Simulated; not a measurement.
A surface is cut from this relaxed crystal of ScPt$_{3}$:

```
CELL_PARAMETERS angstrom
4.00476 0.00000 0.00000
0.00000 4.00476 0.00000
0.00000 0.00000 4.00476
ATOMIC_POSITIONS crystal
Sc 0.00000 0.00000 0.00000
Pt 0.00000 0.50000 0.50000
Pt 0.50000 0.50000 0.00000
Pt 0.50000 0.00000 0.50000
```

Miller indices refer to the conventional cell of Pm-3m (No. 221), a = 4.005 Å, b = 4.005 Å, c = 4.005 Å, α = 90.00°, β = 90.00°, γ = 90.00°.

The (100) slab of 6 planes, 10.0 Å thick with 15 Å of vacuum as cut; outer planes ScPt (top) and Pt (bottom).

All numbers below come from an electronic-structure code, DFT PBE, scalar-relativistic, plane waves, PAW. Cutoff 420 eV; k points 9×9×1 on the computed 12-atom cell (Γ-centred); Gaussian smearing, width 0.10 eV; no spin polarisation. The cell repeats along c with a dipole correction in the vacuum.

With the atoms at the bulk's places:

| Quantity | Value |
| --- | --- |
| Surface energy (mean of both faces) | 2.08 J/m² |
| Work function | 4.54 eV (top), 5.24 eV (bottom) |
| Dipole of the slab along +c, per cell | 0.0619 e·Å |

Question: What changes when all atoms relax?

Answer: The energy falls by 0.041 J/m² a face, and the largest move is 0.08 Å.

For the relaxed slab, the surface energy (mean of both faces) is 2.04 J/m². The work function is 4.51 eV (top), 5.20 eV (bottom) and the dipole of the slab along +c, per cell is 0.0615 e·Å.

| plane (bottom to top) | atoms | spacing to next, bulk (Å) | relaxed (Å) | change (%) | rumpling (Å) |
| --- | --- | --- | --- | --- | --- |
| 1 | Pt2 | 2.002 | 1.897 | -5.2 | 0.000 |
| 2 | ScPt | 2.002 | 2.025 | +1.1 | 0.056 |
| 3 | Pt2 | 2.002 | 1.999 | -0.2 | 0.000 |
| 4 | ScPt | 2.002 | 2.013 | +0.5 | 0.001 |
| 5 | Pt2 | 2.002 | 1.963 | -2.0 | 0.000 |
| 6 | ScPt |  |  |  | 0.008 |

Slabs this thin can still miss converged surface energies by a few hundredths of a J/m² and work functions by about a tenth of an eV. Other terminations of this plane can be more stable.

Spin-orbit coupling is left out, which matters for the bands of heavy elements. The AuCu3 structure is a prototype's; whether ScPt3 takes it wasn't checked.

Worked out: the slab's 12 atoms lie 4.088 eV above the same atoms in the bulk. Shared over two faces of 16.04 Å² this is 127.4 meV/Å², and 1 eV/Å² is 16.02 J/m², which gives 2.04 J/m². The faces differ by 0.69 eV because the slab carries a dipole: a dipole layer of p per area A shifts the vacuum level by e·p/(ε0·A) = 180.95 V·Å × 0.0615 e·Å / 16.04 Å² = 0.69 eV.

The two faces differ mainly in their chemistry, not in how they relax: the gap between their work functions is almost the same before and after the atoms move. Scandium is strongly electropositive and gives up charge to platinum. Where it lies in the outermost plane, the positive charge it leaves faces the vacuum and lowers the barrier for electrons, giving 4.51 eV against 5.20 eV on the all-Pt face.

Both outer spacings contract, as is usual for metals when surface atoms lose neighbours and strengthen their remaining bonds inward. The changes then alternate in sign and fade towards the middle of the slab. The contraction is larger under the Pt face, -5.2 % against -2.0 %, probably because these Pt atoms have lost half their Sc neighbours and draw closer to the mixed plane below, where strong Sc–Pt d bonding is still available.

The surface energy belongs to the pair of faces, so it doesn't tell which of the two terminations costs less; that would also depend on the chemical potentials of Sc and Pt.

Wall time of the runs, where recorded: PBE cell relaxation (4 atoms), 8.6 s; PBE single point (2 runs, 4 to 12 atoms), 1.2 to 33 s each; PBE relaxation (12 atoms), 2.5 min. They ran on 4 threads of Arm Neoverse V1. Launch command: `dft run input.yaml --threads 4 --pin off --max-ram 10240MiB --backend cpu --events-out ev --progress --plain --runs-dir out`. This isn't a like-for-like benchmark. The hosts were shared, so the times are rough. The program was a development build.
